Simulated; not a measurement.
**Two states of Sr7AlFe4Cl4O12**

```yaml
crystal:
  lattice:
    - [7.56555, -0.06433, -0.17530]
    - [-0.03216, 3.86470, -0.06441]
    - [3.46340, -0.26685, 13.30695]
  atoms:
    - { symbol: Cl, position: [0.17726, 0.76126, 0.41924] }
    - { symbol: Cl, position: [0.67005, 0.72525, 0.42266] }
    - { symbol: Cl, position: [0.34627, 0.26643, 0.56775] }
    - { symbol: Cl, position: [0.83471, 0.26574, 0.58387] }
    - { symbol: Sr, position: [0.44657, 0.27255, 0.33816] }
    - { symbol: Al, position: [0.93150, 0.23059, 0.34830] }
    - { symbol: Sr, position: [0.06014, 0.75901, 0.64904] }
    - { symbol: Sr, position: [0.54405, 0.78402, 0.65715] }
    - { symbol: O, position: [0.26972, 0.21985, 0.22032] }
    - { symbol: O, position: [0.75925, 0.26818, 0.23611] }
    - { symbol: O, position: [0.01295, 0.74243, 0.23089] }
    - { symbol: O, position: [0.49796, 0.76599, 0.23205] }
    - { symbol: O, position: [0.23622, 0.74842, 0.75777] }
    - { symbol: O, position: [0.74725, 0.75899, 0.76755] }
    - { symbol: O, position: [0.50704, 0.25181, 0.75815] }
    - { symbol: O, position: [0.99616, 0.24428, 0.77220] }
    - { symbol: Sr, position: [0.08653, 0.25874, 0.09262] }
    - { symbol: Sr, position: [0.56713, 0.26470, 0.10047] }
    - { symbol: Sr, position: [0.41459, 0.79257, 0.90169] }
    - { symbol: Sr, position: [0.91951, 0.72959, 0.90455] }
    - { symbol: Fe, position: [0.26288, 0.77020, 0.21227] }
    - { symbol: Fe, position: [0.77797, 0.73079, 0.20759] }
    - { symbol: Fe, position: [0.21644, 0.24471, 0.79302] }
    - { symbol: Fe, position: [0.74053, 0.26371, 0.80078] }
    - { symbol: O, position: [0.33855, 0.76577, 0.08192] }
    - { symbol: O, position: [0.83240, 0.75588, 0.07310] }
    - { symbol: O, position: [0.15566, 0.22337, 0.92949] }
    - { symbol: O, position: [0.65931, 0.25333, 0.93117] }
```

Single point with PBE. Cutoff 420 eV, PAW datasets, 3×5×2 (shifted by 0, 0.5, 0 steps) k mesh, fermi-dirac filling (width 0.1 eV).

State A: Fe21 down, Fe22 up, Fe23 down, Fe24 up (collinear spin). State B: Fe21 up, Fe22 up, Fe23 up, Fe24 up (collinear spin).

Which state is lower, and how do they differ?

State A is lower by 9.0 meV an atom at zero smearing; in free energy at this smearing B lies +8.1 meV an atom from A. So small a gap isn't resolved on this mesh where a state is a metal.

```json
{"state": "A", "free energy (meV/atom)": "0.0", "largest moment in a small sphere (μB)": "3.10", "net moment (μB/cell)": "0.34", "gap on mesh (eV)": "metal", "pressure (GPa)": "16.8", "largest force (eV/Å)": "3.87"}
{"state": "B", "free energy (meV/atom)": "8.1", "largest moment in a small sphere (μB)": "3.02", "net moment (μB/cell)": "14.16", "gap on mesh (eV)": "metal", "pressure (GPa)": "16.0", "largest force (eV/Å)": "3.99"}
```

Origin: a cell with a point defect, so it need not be a known compound. Caveats: semilocal functionals often miss the gap of such magnets; the k mesh is coarse if the cell is a metal; atoms or cell far from equilibrium.

Time and hardware: of two timed runs behind this (inputs of 28 atoms), the shorter needed 2.6 min of wall time and the longer 2.7 min, on 4 threads (processor not recorded). The program was a development build.
